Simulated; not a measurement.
TeO2, before and after

The guess for TeO2 was made by a generator: random cell by space group and Wyckoff sites (Cmmm, No. 65). The dimensions are guesses.

start:

Space group Cmmm (No. 65). a = 6.107 Å, b = 6.144 Å, c = 5.414 Å, α = 90.00°, β = 90.00°, γ = 90.00°
```
atom  site  symmetry       x       y       z
  Te    2d       mmm  0.0000  0.0000  0.5000
   O    4h       2mm  0.1571  0.0000  0.5000
```

Method: DFT PBE, scalar-relativistic, plane waves, PAW. Cutoff 420 eV, Gaussian smearing, Γ-centred meshes. Cell and atoms relax first on a coarse mesh and then on a converged one. In between, the cell is made exact in the group found at 0.06 Å. The steps can't lower the symmetry of their start. No spin polarisation.

end:

Space group Cmmm (No. 65). a = 6.289 Å, b = 7.279 Å, c = 5.959 Å, α = 90.00°, β = 90.00°, γ = 90.00°
| atom | site | symmetry | x | y | z |
| --- | --- | --- | --- | --- | --- |
| Te | 2d | mmm | 0.0000 | 0.0000 | 0.5000 |
| O | 4j | m2m | 0.5000 | 0.7599 | 0.5000 |

The symmetry stays Cmmm (No. 65). The volume per atom grows by 34.3 %, from 33.9 to 45.5 Å³. The shortest distance goes from 0.96 Å (Te–O) to 1.89 Å (Te–O). The energy falls by about 63.3 eV/atom (the start's value is from the coarse mesh). The end is written in a standard setting, so origin, axes and order of atoms can differ from the start's.

```json
{"Volume per atom": "45.5 Å³", "Density": "1.9 g/cm³", "Formation energy": "+0.386 eV/atom", "Gap on the 8×8×6 mesh of the 3-atom cell": "0.25 eV"}
```

The zero of energy is the elements' standard structures at the same level (O₂ as a molecule); no fitted shifts are applied. A positive value: parting into the elements would lower its energy.

The last run used Gaussian smearing of 0.01 eV. No dispersion correction is applied, so the spacing and binding between layers, chains or molecules are poorly described. Spin–orbit coupling, which can matter for Te, is left out. Kohn–Sham gaps at this level usually fall short of measured ones. The missing spin–orbit coupling can work the other way here. The reference form of Te is held partly by dispersion forces, which this level lacks. Small gaps are read on the mesh alone, and bands can cross between its points. A structure relaxed within its symmetry needn't be a true minimum. In all, the 3 runs took 86 s on 1 thread of AMD EPYC 7B13 (Zen 3), on a shared host.
